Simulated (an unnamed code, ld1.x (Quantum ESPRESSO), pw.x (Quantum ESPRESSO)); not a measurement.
## From atom to crystal: PAW potential for Pm

* Element: promethium
* Generator: ld1.x (Quantum ESPRESSO) 7.5
* Type: PAW
* Functional: PBE
* Relativity: scalar-relativistic
* Frozen core: [Kr] 4d10
* Valence charge: 15
* Reference configuration: 4f5 5s2 5p6 5d1 6s1 6p0
* Partial waves: 5s (bound): rcut 2.00, rcutus 2.60 bohr; 6s (bound): rcut 2.00, rcutus 2.60 bohr; 5p (bound): rcut 2.60, rcutus 3.30 bohr; 6p (bound, empty): rcut 2.60, rcutus 3.30 bohr; 5d (bound): rcut 2.35, rcutus 2.95 bohr; 5d channel at 0.25 Ry: rcut 2.35, rcutus 2.95 bohr; 4f (bound): rcut 1.15, rcutus 1.60 bohr; 4f channel at 0.25 Ry: rcut 1.15, rcutus 1.60 bohr
* Local potential: all-electron potential smoothed inside 1.75 bohr (lloc = -2)
* Core correction: a·sin(br)/r model core inside 0.85 bohr
* Augmentation charge: BESSEL, radius 1.10 bohr

Atomic tests: configuration tests: test run stopped at test 1 of 7 (negative rho); lowest eigenvalue of the overlap operator: -0.37 (p channel); it is negative, so in a basis up to 400 Ry S is not positive definite.

Crystal test: diamond Pm in pw.x 7.5, no spin, 8³ k-points, Fermi–Dirac smearing 0.01 Ry, cutoffs 110/880 Ry. The lattice is a test structure that the element need not adopt, and mesh and smearing are coarse. Spin polarisation and strong correlation are left out, which matters for this element.

pw.x input:

```
&control
  calculation='scf', prefix='x', pseudo_dir='./', outdir='./tmp', tstress=.true., disk_io='none'
/
&system
  ibrav=0, nat=2, ntyp=1, ecutwfc=110, ecutrho=880, nbnd=24,
  occupations='smearing', smearing='fd', degauss=0.01
/
&electrons
  conv_thr=1e-09, mixing_beta=0.4, electron_maxstep=70
/
ATOMIC_SPECIES
Pm 1.0 Pm.UPF
CELL_PARAMETERS angstrom
  0.00000000 2.80280331 2.80280331
  2.80280331 0.00000000 2.80280331
  2.80280331 2.80280331 0.00000000
ATOMIC_POSITIONS crystal
Pm 0.0000 0.0000 0.0000
Pm 0.2500 0.2500 0.2500
K_POINTS automatic
8 8 8 0 0 0
```

```bash
pw.x < Pm.scf.in > Pm.scf.out
```

How does the run end?

Failed (cdiaghg: S matrix not positive definite). The atomic test gives a lowest overlap eigenvalue of -0.37 in the p channel. The largest radius (3.30 bohr) exceeds half the bond length (2.29 bohr), so the spheres overlap, which is one possible source of error among others. The ghost test of this file was not conclusive. Its overlap operator is not positive definite. Atomic configuration tests: test run stopped at test 1 of 7 (negative rho). The log shows:

```
Message from routine setup:
     using ibrav=0 with symmetry is DISCOURAGED, use correct ibrav instead
     lattice parameter (alat)  =       7.4904  a.u.
     unit-cell volume          =     297.1697 (a.u.)^3
     number of electrons       =        30.00
     number of Kohn-Sham states=           24
     kinetic-energy cutoff     =     110.0000  Ry
     charge density cutoff     =     880.0000  Ry
     scf convergence threshold =      1.0E-09
     Exchange-correlation= SLA  PW   PBX  PBC
     number of k points=    29  Fermi-Dirac smearing, width (Ry)=  0.0100
     Error in routine cdiaghg (79):
     S matrix not positive definite
```
